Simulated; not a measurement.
Wanted: the native input for a run.

```
Task                : single point
Functional          : PBE
Potentials or basis : all-electron LAPW, scalar-relativistic
Cutoff              : 281 eV (chosen from the basis error)
Basis error allowed : 0.001 eV/atom
k mesh              : 9 × 9 × 8
Occupations         : fermi-dirac, width 0.05 eV
Spin                : no spin polarisation
```

Crystal: TiAs.

```xyz
2
Lattice="1.8269 -2.4282 0.0000 1.8269 2.4282 0.0000 0.0000 0.0000 3.5422" Properties=species:S:1:pos:R:3 pbc="T T T"
Ti    0.0000    0.0000    0.0000
As    1.8269    0.0000    1.7711
```

The cell was built by a generator and needn't be a form met in nature.

These files were run (other wordings do the same):

input.yaml

```yaml
crystal:
  lattice:
    - [1.82687, -2.42817, 0.0]
    - [1.82687, 2.42817, 0.0]
    - [0.0, 0.0, 3.54223]
  atoms:
    - { symbol: Ti, position: [0.0, 0.0, 0.0] }
    - { symbol: As, position: [0.5, 0.5, 0.5] }
kpoints:
  mp_grid: { grid: [9, 9, 8] }
scf:
  occupations: { method: fermi_dirac, width: 0.05 }
hamiltonian:
  xc: pbe
  pseudopotentials: { kind: all_electron, lapw: { basis_error: 0.001 } }
output:
  forces: true
  stress: true
  eigenvalues: true
  populations: true
```

Potentials or basis: all-electron LAPW, scalar-relativistic.

Command:

```bash
$ dft run input.yaml --threads 1 --pin off --max-ram 3072MiB --backend cpu --events-out ev --progress --plain --runs-dir out
```

Results of the run:

```
Pressure               : 6.6 GPa
Band gap on the k mesh : none (metal or under the smearing width)
Loewdin charges        : Ti +0.41; As -0.27 e
```

Caveat: the atomic charges don't sum to the cell's charge.

Wall time 21 s on 1 thread of Arm Neoverse V2, with other jobs on the host, peak memory 0.47 GiB.
